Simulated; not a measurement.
# SrTiO3 at a changed volume: Quadrupolar parameters

The cell is a COD entry, relaxed with PBE at fixed cell and then changed (volume scaled by 1.04, ions relaxed).

```xyz
10
Lattice="-2.7918 2.7918 3.9493 2.7918 -2.7918 3.9493 2.7918 2.7918 -3.9493" Properties=species:S:1:pos:R:3 pbc="T T T"
Sr    0.0000    2.7918    1.9746
Sr    2.7918    0.0000    1.9746
Ti    0.0000    0.0000    0.0000
Ti    0.0000    0.0000    3.9493
O     0.0000    0.0000    1.9746
O     0.0000    0.0000    5.9239
O     1.2749    4.0666    0.0000
O     1.5169    1.2749    0.0000
O     1.5169   -1.2749    3.9493
O     1.2749    1.5169    3.9493
```

Atom numbers follow the list; atoms alike are taken as one site, whose name carries the number of the first.

Method: Kohn–Sham DFT, PBE, plane waves and PAW, scalar-relativistic, 420 eV cutoff, Γ-centred 8×8×8 k-points, Fermi–Dirac smearing 0.02 eV.

Conventions: |V_zz| ≥ |V_yy| ≥ |V_xx|, η = (V_xx − V_yy)/V_zz, C_Q = eQV_zz/h. Directions are in the Cartesian axes of the cell vectors above, for the atom listed; none is given where the gradient is under 0.02 or η is above 0.95.

```csv
site,first atom,first shell,V_zz (10²¹ V/m²),η,"direction of V_zz (x, y, z)"
Sr,1,12 O at 2.67–2.92 Å,-1.35,0.00,0.00 0.00 1.00
Ti,3,6 O at 1.97–1.98 Å,-0.28,0.00,0.00 0.00 1.00
O5,5,"2 Ti at 1.97 Å, angle 180°; also 4 Sr at 2.79 Å",1.60,0.00,0.00 0.00 1.00
O7,7,"2 Ti at 1.98 Å, angle 170°; also 4 Sr at 2.67–2.92 Å",1.82,0.02,0.71 -0.71 0.00
```

An axis of threefold or higher order runs through Sr, Ti and O5, so V_zz lies along it and η is zero. At O7 V_zz points along the line of its two bonds (within 1°).

Without spin–orbit coupling (the program notes it for Sr) the gradients can shift by some per cent, and by up to a factor of two, as the program warns.

Run time: the run behind this (10 atoms in its input) took 4.6 s (wall time) on 4 threads of AMD EPYC 9R45 (Zen 5), with a peak memory of 0.75 GiB. Launch command: `dft run input.yaml --threads 4 --pin off --max-ram 8192MiB --backend cpu --events-out ev --progress --plain --runs-dir out`. The host was shared with other jobs. The program was a development build.
